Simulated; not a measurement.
## Two states of FeSb

```yaml
crystal:
  lattice:
    - [5.43793, 2.71897, 2.71897]
    - [2.71897, 5.43793, 2.71897]
    - [2.71897, 2.71897, 5.43793]
  atoms:
    - { symbol: Fe, position: [0.00000, 0.00000, 0.00000] }
    - { symbol: Fe, position: [0.50000, 0.50000, 0.50000] }
    - { symbol: Sb, position: [0.25000, 0.25000, 0.25000] }
    - { symbol: Sb, position: [0.75000, 0.75000, 0.75000] }
```

Single point with PBE. Cutoff 420 eV, PAW datasets, 6×6×6 Γ-centred k mesh, fermi-dirac filling (width 0.0293 eV).

State A: Fe1 up, Fe2 up (collinear spin). State B: Fe1 up, Fe2 down (collinear spin).

Q: Compare the two self-consistent states.

A: State A is lower by 30.8 meV an atom at zero smearing; in free energy at this smearing B lies +31.4 meV an atom from A.

```csv
state,free energy (meV/atom),largest moment in a small sphere (μB),net moment (μB/cell),gap on mesh (eV),pressure (GPa),largest force (eV/Å)
A,0.0,2.59,5.11,metal,-2.8,0.00
B,31.4,2.58,0.00,metal,-1.5,0.00
```

Origin: a known structure type with other elements, at an estimated volume, so it need not be a known compound. Caveats: the k mesh is coarse if the cell is a metal.

Run times: of two timed runs behind this (inputs of 4 atoms), the shorter needed 54 s of wall time and the longer 69 s, on one thread (processor not recorded). The program was a development build.
